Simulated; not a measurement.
LuSb built on the zincblende prototype was relaxed with 5 functionals, cell and atoms free, the symmetry of the start kept (meshes: PBE 6×6×6, r2SCAN 6×6×6, PBEsol 6×6×6, LDA 6×6×6, HSE06 4×4×4). These are computed values for a spin-unpolarised cell that may be hypothetical; none is a measurement.

The PBEsol result:
Space group F-43m (No. 216). a = 6.744 Å, b = 6.744 Å, c = 6.744 Å, α = 90.00°, β = 90.00°, γ = 90.00°
```csv
atom,site,symmetry,x,y,z
Lu,4a,-43m,0.0000,0.0000,0.0000
Sb,4d,-43m,0.2500,0.2500,0.7500
```

The symmetry is F-43m (No. 216, cubic); a = 6.744 Å in the conventional setting, 38.34 Å³ an atom. Lu has 4 Sb at 2.92 Å; Sb has 4 Lu at 2.92 Å.

(1) How does the cell change with LDA?

(2) How does the cell change with r2SCAN?

(3) Held at the r2SCAN cell, what mean stress do LDA and PBE find, and does its sign point to their own minimum?

Answers

(1) a = 6.667 Å; the volume differs by -3.4 % from PBEsol's. Lu has 4 Sb at 2.89 Å; Sb has 4 Lu at 2.89 Å.

(2) a = 6.804 Å; the volume differs by +2.7 % from PBEsol's. Lu is surrounded by 4 Sb at 2.95 Å; Sb is surrounded by 4 Lu at 2.95 Å.

(3) Yes. LDA -2.44 GPa, and its relaxed volume is -5.9 % from r2SCAN's; PBE +0.69 GPa, and its relaxed volume is +1.8 % from r2SCAN's. Compression counts positive, so a positive stress asks for a larger cell.

Wall-clock times with 2 atoms in the input: LDA single point, 3.5 s; PBE band structure, 5.2 s; LDA relaxation, 10 s; PBEsol relaxation, 12 s; PBE relaxation, 14 s; r2SCAN relaxation, 16 s; HSE06 relaxation, 80 s. They ran on 2 threads of Arm Neoverse V1. The times give a sense of scale, and aren't a controlled comparison. The hosts were shared, so the times are rough. The program was a development build.
